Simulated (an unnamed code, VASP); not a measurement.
**Si27C26F (F_C): VASP beside the unnamed code**

Aim: how closely do two programs agree when they are given the same cell, functional and k mesh? The structure shown is the start of the unnamed-code relaxation below; VASP solves that cell, so the two are compared at the walk's first step.

Main program and level: unnamed code; plane waves, with VASP 6.6.1 beside it; r2SCAN.

## (1) The starting structure

The cell holds 54 atoms: 27 Si, 26 C and 1 F. Its edges and angles: a = 9.242 Å, b = 9.242 Å, c = 9.242 Å, α = 60.0°, β = 60.0°, γ = 60.0°. It derives from SiC (SiC (F-43m)). Nearest the centre at fractional (0.417, 0.417, 0.417): F54 at 0.05 Å, Si15 at 1.86 Å, Si17 at 1.87 Å, Si23 at 1.87 Å, Si14 at 1.89 Å, C38 at 3.04 Å, C42 at 3.04 Å, C41 at 3.04 Å. The cell carries charge −1.

As a file:

```cif
data_structure
_symmetry_space_group_name_H-M 'P 1'
_symmetry_Int_Tables_number 1
_cell_length_a 9.2417
_cell_length_b 9.2417
_cell_length_c 9.2417
_cell_angle_alpha 60.000
_cell_angle_beta 60.000
_cell_angle_gamma 60.000
_cell_volume 558.14
loop_
_atom_site_label
_atom_site_type_symbol
_atom_site_fract_x
_atom_site_fract_y
_atom_site_fract_z
_atom_site_occupancy
Si1 Si 0.99844 0.99446 0.00327 1
Si2 Si 0.00581 0.99944 0.32840 1
Si3 Si 0.00288 0.99343 0.66884 1
Si4 Si 0.00169 0.32826 0.00517 1
Si5 Si 0.00657 0.33177 0.33129 1
Si6 Si 0.99389 0.33311 0.67056 1
Si7 Si 0.00094 0.66070 0.00035 1
Si8 Si 0.00249 0.66554 0.33766 1
Si9 Si 0.99935 0.67259 0.66617 1
Si10 Si 0.32798 0.00232 0.00467 1
Si11 Si 0.33238 0.99978 0.33925 1
Si12 Si 0.33771 0.99767 0.66963 1
Si13 Si 0.32826 0.33125 0.00476 1
Si14 Si 0.33781 0.32724 0.33436 1
Si15 Si 0.33277 0.33096 0.66322 1
Si16 Si 0.33323 0.66899 0.99386 1
Si17 Si 0.33908 0.66444 0.32890 1
Si18 Si 0.32897 0.67262 0.66704 1
Si19 Si 0.67184 0.99526 0.99764 1
Si20 Si 0.66949 0.99959 0.33699 1
Si21 Si 0.67140 0.00277 0.66253 1
Si22 Si 0.66944 0.32852 0.99745 1
Si23 Si 0.66446 0.33451 0.33894 1
Si24 Si 0.66084 0.33269 0.67116 1
Si25 Si 0.66369 0.67025 0.00398 1
Si26 Si 0.66021 0.66976 0.33591 1
Si27 Si 0.67006 0.66039 0.66944 1
C28 C 0.08603 0.08353 0.07704 1
C29 C 0.07794 0.08527 0.41525 1
C30 C 0.08685 0.08087 0.74503 1
C31 C 0.08089 0.41314 0.08297 1
C32 C 0.08237 0.42266 0.41627 1
C33 C 0.08646 0.41012 0.75177 1
C34 C 0.07739 0.75439 0.08528 1
C35 C 0.08813 0.75271 0.41271 1
C36 C 0.08400 0.75477 0.75049 1
C37 C 0.42017 0.07913 0.07992 1
C38 C 0.41899 0.08837 0.41358 1
C39 C 0.41230 0.08017 0.75298 1
C40 C 0.41083 0.41715 0.08379 1
C41 C 0.41611 0.41252 0.74847 1
C42 C 0.41459 0.74866 0.08987 1
C43 C 0.41919 0.74977 0.42050 1
C44 C 0.41578 0.75518 0.75114 1
C45 C 0.74412 0.08449 0.08809 1
C46 C 0.74628 0.08553 0.41303 1
C47 C 0.75229 0.07742 0.74939 1
C48 C 0.74578 0.42222 0.08480 1
C49 C 0.74478 0.42213 0.41738 1
C50 C 0.75006 0.41850 0.75423 1
C51 C 0.75142 0.75049 0.08759 1
C52 C 0.75592 0.74533 0.41671 1
C53 C 0.75060 0.75229 0.74362 1
F54 F 0.42167 0.41893 0.41402 1
```

## (2) the unnamed code: relaxation, r2SCAN

The unnamed code runs on its PAW soft_1 files.

The two programs are compared at the cell with which this relaxation starts, whose forces are those of its first step.

File input.yaml:

```yaml
crystal:
  lattice:
    - [0.0, 2.17829624, 2.17829624]
    - [2.17829624, 0.0, 2.17829624]
    - [2.17829624, 2.17829624, 0.0]
  atoms:
    - { symbol: Si, position: [0.0, 0.0, 0.0] }
    - { symbol: C, position: [0.25, 0.25, 0.25] }
  supercell: [3, 3, 3]
  defects: [{ substitution: { at: 27, symbol: F } }]
total_charge: -1
basis:
  ecutwfc: 500
  xc_grid: 2
hamiltonian:
  xc: r2scan
  pseudopotentials: { kind: paw, paw: { folder: soft_1 } }
kpoints:
  mp_grid: { grid: [2, 2, 2], shift: [0.5, 0.5, 0.5] }
scf:
  occupations: { method: fixed }
  max_iter: 60
output:
  forces: true
  charged_corrections: { epsilon: 7.06, static_epsilon: 10.43 }
relax:
  f_tol: 0.02
  max_steps: 80
  random_displacement: { amplitude: 0.05, seed: 5861 }
checkpoint:
  write: "../qm1.relax.run"
  compress: false
  write_wavefunctions: true
  write_every: 100000
```

The run is started by

```sh
dft run input.yaml --threads 4 --pin off --max-ram 7536MiB --backend cpu --events-out ev --progress --plain --runs-dir out
```

Numbers of over 12 decimals in the logs are rounded to 6 here.

Log:

```text
Engine: dft, x86_64-unknown-linux-gnu
Pseudopotentials: kind: paw
Pseudopotential: Si, paw, valence charge 4, recommended cutoff 500 eV (meta_gga), soft_1/Si.paw
Pseudopotential: C, paw, valence charge 4, recommended cutoff 500 eV (meta_gga), soft_1/C.paw
Pseudopotential: F, paw, valence charge 7, recommended cutoff 500 eV (meta_gga), soft_1/F.paw
Functional definition: r2SCAN
  parameter k0 = 0.174
  parameter k1 = 0.065
  parameter a1 = 4.9479
  exchange = r2scan_x(k0 = k0, k1 = k1, a1 = a1)
  correlation = r2scan_c
Crystal: 54 atoms, lattice volume = 558.142 Å³
Basis set: ecut = 500 eV, 14163 PW (Γ), exchange–correlation on 144×144×144 points (8 copies of the dense FFT grid, shifted against one another)
Bands: 164, of which v1, the nominal top of the filled ones, is band 110 counted from 1 (109 counted from 0)
Symmetry: 1 space group operations
k-points: 4 of 8 (time reversal used)
Non-local potential: Si, projectors of the file, l = 0: 2, l = 1: 2, l = 2: 1
Non-local potential: C, projectors of the file, l = 0: 2, l = 1: 2, l = 2: 1
Non-local potential: F, projectors of the file, l = 0: 2, l = 1: 2, l = 2: 1
PAW form: soft (Blöchl's): semilocal exchange-correlation on the pseudo side does not see the compensation charge
PAW frozen core: Si, regenerated for the run's functional (the file was generated under x = pbe(κ = 0.804, μ = 0.219515), c = pbe(β = 0.066725))
PAW frozen core: C, regenerated for the run's functional (the file was generated under x = pbe(κ = 0.804, μ = 0.219515), c = pbe(β = 0.066725))
PAW frozen core: F, regenerated for the run's functional (the file was generated under x = pbe(κ = 0.804, μ = 0.219515), c = pbe(β = 0.066725))
PAW one-centre angular grid: Si, 302 points (default); XC on 160 Gauss nodes
PAW one-centre angular grid: C, 302 points (default); XC on 219 of its mesh's 2255 points in the sphere
PAW one-centre angular grid: F, 302 points (default); XC on 160 Gauss nodes
Initial density: superposition of atomic densities (chi_scale 0.1, normalization cell, long waves kept (reshape's long-wave potential 0.69 eV rms))
Initial wavefunctions: pseudopotential atomic-orbital guess
Functional: x = r2scan, c = r2scan; τ floored in thin density (d = 2e-4 eV/Å³)
SCF iter   1: F=—  HF=-24664.411828 eV  |F-HF|=—  |Δ(HF+E_count)|=         —  Δρ=1.81e-1  dr2=2.85e2  dr2_τ=1.64e1  ethr=3.10e-3  ⟨swp⟩=5.8  Hψ=2300  notcnv=0  defer=200
preconditioner: auto → Resta (q_TF=auto, 2.336 Å⁻¹)  ε∞=4.0  [insulator: Δε(μ)=0.027 eV  Ē_g=13.567 eV  n_scr=112 (ndim 8)  ℏωp=23.3 eV  f_vac=0.000  ε∞_Penn≈4.0]
SCF iter   2: F=—  HF=-24606.511613 eV  |F-HF|=—  |Δ(HF+E_count)|=    5.79e1  Δρ=8.60e-2  dr2=2.58e1  dr2_τ=4.17e0  ethr=3.10e-3  ⟨swp⟩=7.2  Hψ=2965  notcnv=0  defer=207
SCF iter   3: F=—  HF=-24602.077683 eV  |F-HF|=—  |Δ(HF+E_count)|=    4.43e0  Δρ=2.85e-2  dr2=4.03e0  dr2_τ=2.67e-1  ethr=3.10e-3  ⟨swp⟩=4.0  Hψ=1603  notcnv=0  defer=208
SCF iter   4: F=—  HF=-24602.338288 eV  |F-HF|=—  |Δ(HF+E_count)|=   2.61e-1  Δρ=1.05e-2  dr2=4.47e-1  dr2_τ=1.95e-2  ethr=1.83e-3  ⟨swp⟩=5.2  Hψ=1108  notcnv=0  defer=208
SCF iter   5: F=—  HF=-24602.412995 eV  |F-HF|=—  |Δ(HF+E_count)|=   7.47e-2  Δρ=1.75e-3  dr2=1.41e-2  dr2_τ=1.18e-3  ethr=2.03e-4  ⟨swp⟩=4.8  Hψ=909  notcnv=0  defer=208
SCF iter   6: F=—  HF=-24602.413423 eV  |F-HF|=—  |Δ(HF+E_count)|=   4.27e-4  Δρ=3.52e-4  dr2=7.87e-4  dr2_τ=6.53e-5  ethr=6.39e-6  ⟨swp⟩=4.8  Hψ=928  notcnv=0  defer=208
SCF iter   7: F=—  HF=-24602.413362 eV  |F-HF|=—  |Δ(HF+E_count)|=   6.02e-5  Δρ=1.15e-4  dr2=8.46e-5  dr2_τ=9.37e-6  ethr=3.58e-7  ⟨swp⟩=3.5  Hψ=1084  notcnv=0  defer=208
SCF iter   8: F=-24602.413356 eV  HF=-24602.413357 eV  |F-HF|=1.14e-6  |Δ(HF+E_count)|=   5.03e-6  Δρ=2.49e-5  dr2=3.88e-6  dr2_τ=2.33e-7  ethr=4.55e-9  ⟨swp⟩=7.2  Hψ=2268  notcnv=0
SCF 1 converged in 8 iterations: F = -24602.413356 eV  dr2 = 3.88e-6
  greatest PAW one-centre occupation: 0.962 electrons in one spin orbital (limit 2), on the F atom at site 27 (counted from 0), in its partial waves of l = 0
relax step   1: F+E_penalty+E_count = -24602.41335611 eV  Δ(F+E_penalty+E_count) = +0.000e0 eV  max|allowed force component| = 4.176e0 eV/Å  Δτ_max = 0.0000 Å  (8 SCF iters, dr2 threshold 1.00e-5 eV, accepted)
Initial density: handed on by an earlier stage of this run
Initial wavefunctions: those handed on with the density
iter 1 solved again at ethr=2.70e-4 eV; its pass at ethr=3.10e-3 eV (dr2=5.94e-1 eV) is discarded
SCF iter   1: F=—  HF=-24605.362468 eV  |F-HF|=—  |Δ(HF+E_count)|=         —  Δρ=8.68e-3  dr2=6.04e-1  dr2_τ=3.74e-1  ethr=2.70e-4  ⟨swp⟩=1.8  Hψ=2440  notcnv=0  defer=205
preconditioner: auto → Resta (q_TF=auto, 2.336 Å⁻¹)  ε∞=4.3  [insulator: Δε(μ)=0.084 eV  Ē_g=12.819 eV  n_scr=112 (ndim 8)  ℏωp=23.2 eV  f_vac=0.000  ε∞_Penn≈4.3]
[...]
k-point 2: bands = [... 106 lower, 8.7650, 8.9737, 9.8411, 11.6635, 12.2916, 12.5339, 12.8288, 13.1453, ... 50 higher]
  k-point 3: bands = [... 106 lower, 8.7650, 8.9736, 9.8411, 11.6636, 12.2915, 12.5340, 12.8287, 13.1451, ... 50 higher]
--- Relaxed structure (14 steps of the walk, 14 accepted, 0 SCFs on fresh bases) ---
  F+E_penalty+E_count = -24607.39635896 eV   max|allowed force component| = 3.636e-3 eV/Å
  atoms:
    - { symbol: Si, position: [-0.0020876, -0.00242938, 0.00312424] }
    - { symbol: C, position: [0.082695, 0.082363, 0.083558] }
    - { symbol: Si, position: [0.000710618, 0.000341363, 0.332733] }
    - { symbol: C, position: [0.082343, 0.082016, 0.418871] }
    - { symbol: Si, position: [-0.0021104, -0.00244835, 0.668864] }
    - { symbol: C, position: [0.080458, 0.080111, 0.753388] }
    - { symbol: Si, position: [0.00218044, 0.331648, -0.000435085] }
    - { symbol: C, position: [0.083824, 0.415582, 0.084006] }
    - { symbol: Si, position: [0.00175476, 0.331675, 0.333889] }
    - { symbol: C, position: [0.075027, 0.415148, 0.423516] }
    - { symbol: Si, position: [-0.0085134, 0.330250, 0.672533] }
    - { symbol: C, position: [0.075210, 0.415119, 0.753204] }
    - { symbol: Si, position: [0.00013465, 0.665075, 0.0011716] }
    - { symbol: C, position: [0.082285, 0.747786, 0.086473] }
    - { symbol: Si, position: [-0.000703994, 0.664188, 0.335310] }
    - { symbol: C, position: [0.086368, 0.745449, 0.417906] }
    - { symbol: Si, position: [-0.000363284, 0.663814, 0.668510] }
    - { symbol: C, position: [0.082136, 0.747695, 0.751206] }
    - { symbol: Si, position: [0.331987, 0.00182905, -0.000416209] }
    - { symbol: C, position: [0.415937, 0.083479, 0.083999] }
    - { symbol: Si, position: [0.332013, 0.00140311, 0.333879] }
    - { symbol: C, position: [0.415488, 0.074671, 0.423517] }
    - { symbol: Si, position: [0.330596, -0.00886364, 0.672536] }
    - { symbol: C, position: [0.415469, 0.074854, 0.753214] }
    - { symbol: Si, position: [0.332802, 0.332448, 0.000989695] }
    - { symbol: C, position: [0.412588, 0.412239, 0.099159] }
    - { symbol: Si, position: [0.320348, 0.319988, 0.361227] }
    - { symbol: F, position: [0.481459, 0.481143, 0.352942] }
    - { symbol: Si, position: [0.320677, 0.320314, 0.665637] }
    - { symbol: C, position: [0.412403, 0.412054, 0.744004] }
    - { symbol: Si, position: [0.331775, 0.662032, 0.00579426] }
    - { symbol: C, position: [0.417996, 0.754062, 0.078053] }
    - { symbol: Si, position: [0.327486, 0.705579, 0.317528] }
    - { symbol: C, position: [0.418024, 0.754009, 0.417690] }
    - { symbol: Si, position: [0.331848, 0.661922, 0.667731] }
    - { symbol: C, position: [0.414304, 0.742070, 0.755524] }
    - { symbol: Si, position: [0.665421, -0.000209588, 0.00117201] }
    - { symbol: C, position: [0.748134, 0.081939, 0.086471] }
    - { symbol: Si, position: [0.664530, -0.00105186, 0.335308] }
    - { symbol: C, position: [0.745796, 0.086028, 0.417900] }
    - { symbol: Si, position: [0.664154, -0.000706296, 0.668512] }
    - { symbol: C, position: [0.748042, 0.081789, 0.751207] }
    - { symbol: Si, position: [0.662383, 0.331427, 0.00579689] }
    - { symbol: C, position: [0.754412, 0.417639, 0.078074] }
    - { symbol: Si, position: [0.705796, 0.327176, 0.317575] }
    - { symbol: C, position: [0.754364, 0.417667, 0.417672] }
    - { symbol: Si, position: [0.662273, 0.331496, 0.667722] }
    - { symbol: C, position: [0.742419, 0.413958, 0.755520] }
    - { symbol: Si, position: [0.668312, 0.667955, -0.00289025] }
    - { symbol: C, position: [0.749770, 0.749426, 0.084297] }
    - { symbol: Si, position: [0.668253, 0.667902, 0.334477] }
    - { symbol: C, position: [0.750156, 0.749808, 0.419562] }
    - { symbol: Si, position: [0.663909, 0.663567, 0.669787] }
    - { symbol: C, position: [0.749952, 0.749605, 0.748368] }
```

Wall time 6.4 min (4 threads of Intel Xeon Platinum 8259CL at 2.50GHz (Skylake/Cascade Lake), shared host); peak memory 2.9 GiB.

(Continued in part 2 of 2.)

[Lines on the potential files, build, host, timing and source positions are cut from VASP's logs without a mark.]

[Logs are printed without paths, hosts, clocks, repeated set-up lines and the standing remarks that a program may print on its own settings, such as how far it seeks lower states.]

[Hosts, paths, dates, database ids (printed as entryN), source tags and the programs' standing remarks are cut or masked in the printed files.]

[VASP runs that did not converge can be left out without a line of their own.]
